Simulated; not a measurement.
**Question.** Write an input for a full relaxation of cell and atoms of EuGa2 with PBE (scalar-relativistic), a cutoff of 420 eV (density cutoff 4 times that), a Γ-centred 10×10×8 mesh and Gaussian smearing of 0.05 eV, with collinear spin, starting moments 7.00, 0.00, 0.00 μB on the atoms in order. Stop at forces under 0.01 eV/Å and stress under 0.04 GPa, or after 60 steps. Forces, stress and eigenvalues are wanted, and also Löwdin populations. The structure:
```
Eu Ga
1.0
     4.3016554029    0.0000000000    0.0000000000
    -2.1508277014    3.7253428572    0.0000000000
     0.0000000000    0.0000000000    4.6576692793
Eu Ga
1 2
Direct
  0.0000000000 0.0000000000 0.0000000000
  0.3333333333 0.6666666667 0.5000000000
  0.6666666667 0.3333333333 0.5000000000
```

**Answer.** 
```yaml
crystal:
  lattice:
    - [4.3016554029, 0.0, 0.0]
    - [-2.1508277014, 3.7253428572, 0.0]
    - [0.0, 0.0, 4.6576692793]
  atoms:
    - { symbol: Eu, position: [0.0, 0.0, 0.0], spin: 7.0 }
    - { symbol: Ga, position: [0.3333333333, 0.6666666667, 0.5] }
    - { symbol: Ga, position: [0.6666666667, 0.3333333333, 0.5] }
basis:
  ecutwfc: 420
  ecutrho_ratio: 4
kpoints:
  mp_grid: { grid: [10, 10, 8] }
hamiltonian:
  xc: pbe
scf:
  occupations: { method: gaussian, width: 0.05 }
output:
  forces: true
  stress: true
  eigenvalues: true
  populations: true
magnetization:
  spin_polarized: true
relax:
  f_tol: 0.01
  max_steps: 60
  cell: { stress_tol: 0.04 }
```

Launched as:
```sh
dft run input.yaml --threads 2 --pin off --max-ram 2662MiB --backend cpu --events-out ev --progress --plain --runs-dir out
```

Run as written, it has 43 valence electrons, 1437 plane waves at Γ (in the final cell), 24 symmetry operations and 70 irreducible k-points; it took 60 SCF iterations in all. Cost: 67 s on 2 threads of Arm Neoverse V2, with other jobs on the host, peak memory 0.54 GiB.

The compound is reported in the structure type of the start.
